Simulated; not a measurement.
## EuAs, relaxed from a CsCl-type start to space group P4/mmm (read at 0.02 Å)

Computed with an electronic-structure code (plane waves, PAW, 420 eV cutoff): PBE, scalar-relativistic, collinear spin, Γ-centred 10×10×5 mesh, 0.05 eV Gaussian smearing. The datasets are the program's generated set soft_2.

```yaml
crystal:
  lattice:
    - [3.70212, 0.00000, 0.00000]
    - [0.00000, 3.70212, 0.00000]
    - [0.00000, 0.00000, 7.32199]
  atoms:
    - { symbol: Eu, position: [0.00000, 0.00000, 0.00000] }
    - { symbol: As, position: [0.50000, 0.50000, 0.25000] }
    - { symbol: Eu, position: [0.00000, 0.00000, 0.50000] }
    - { symbol: As, position: [0.50000, 0.50000, 0.75000] }
```

The start was a prototype's sites filled with these elements. The Crystallography Open Database lists the compound in space group P-62m, so this is a trial structure.

Magnetic state: antiferromagnetic, site spin moments Eu 6.70, -6.70 μB.

Problem. Which orbitals carry the states at the Fermi level, and how many states are there?

Solution. Within 0.1 eV of it: Eu 4f 41 %, As 4p 39 %, Eu 5d 17 % (shares among the projected shells; no valence p shell of Eu is among them). The density of states at the Fermi level is about 4.8 states/eV per cell, averaged over 0.3 eV.

Density of states (tetrahedra, averaged over 0.5 eV; states/eV per cell of 4 atoms; energy in eV from the Fermi level; projections on Löwdin-orthogonalised atomic orbitals, summed over sites):

```csv
E,total,Eu 4f up,Eu 4f down,As 4p,Eu 5d up,Eu 5d down
-4.10,0.4,0.0,0.0,0.2,0.1,0.1
-3.60,1.2,0.0,0.0,0.7,0.1,0.1
-3.10,3.7,0.0,0.0,2.3,0.5,0.5
-2.60,3.7,0.1,0.1,2.4,0.5,0.5
-2.10,3.0,0.1,0.1,2.0,0.3,0.3
-1.60,2.7,0.1,0.1,1.7,0.3,0.3
-1.10,3.1,0.4,0.4,1.6,0.3,0.3
-0.60,26.3,11.8,11.8,1.9,0.4,0.4
-0.10,5.1,1.2,1.2,1.8,0.4,0.4
0.40,2.5,0.3,0.3,1.3,0.3,0.3
0.90,1.3,0.0,0.0,0.4,0.4,0.4
1.40,2.5,0.0,0.0,0.2,1.0,1.0
1.90,2.7,0.0,0.0,0.2,1.2,1.2
2.40,1.6,0.1,0.1,0.1,0.6,0.6
2.90,1.7,0.1,0.1,0.1,0.6,0.6
3.40,6.8,0.5,0.5,0.3,2.2,2.2
3.90,14.8,5.3,5.3,0.3,1.3,1.3
4.40,18.2,7.1,7.1,0.4,1.3,1.3
4.90,3.3,0.4,0.4,0.3,0.9,0.9
5.40,2.9,0.1,0.1,0.5,0.9,0.9
5.90,3.7,0.1,0.1,0.8,1.1,1.1
```

Without a U the 4f levels of Eu lie too near the Fermi level, so their share of the states there, and what hangs on it, is overstated. Spin–orbit coupling, which matters for such heavy elements, is left out. The run wasn't fully tested for a lower electronic state. Site moments are of spin, integrated over atomic spheres. For an f⁶ shell, the formal count of Eu here, Hund's rules give L = S = 3 and J = 0, a non-magnetic ion. Spin-polarised DFT, with or without U, favours a large spin moment instead, a known failure, so moments and magnetic energies here aren't predictions.

Timing: the run behind this (4 atoms in its input, 2 SCF iterations) took 94 s of wall time on 2 threads of Arm Neoverse V2, with a peak memory of 1.3 GiB. Command: `dft run input.yaml --threads 2 --pin off --max-ram 2662MiB --backend cpu --events-out ev --progress --plain --runs-dir out`. The host was shared, and the program was a development build.
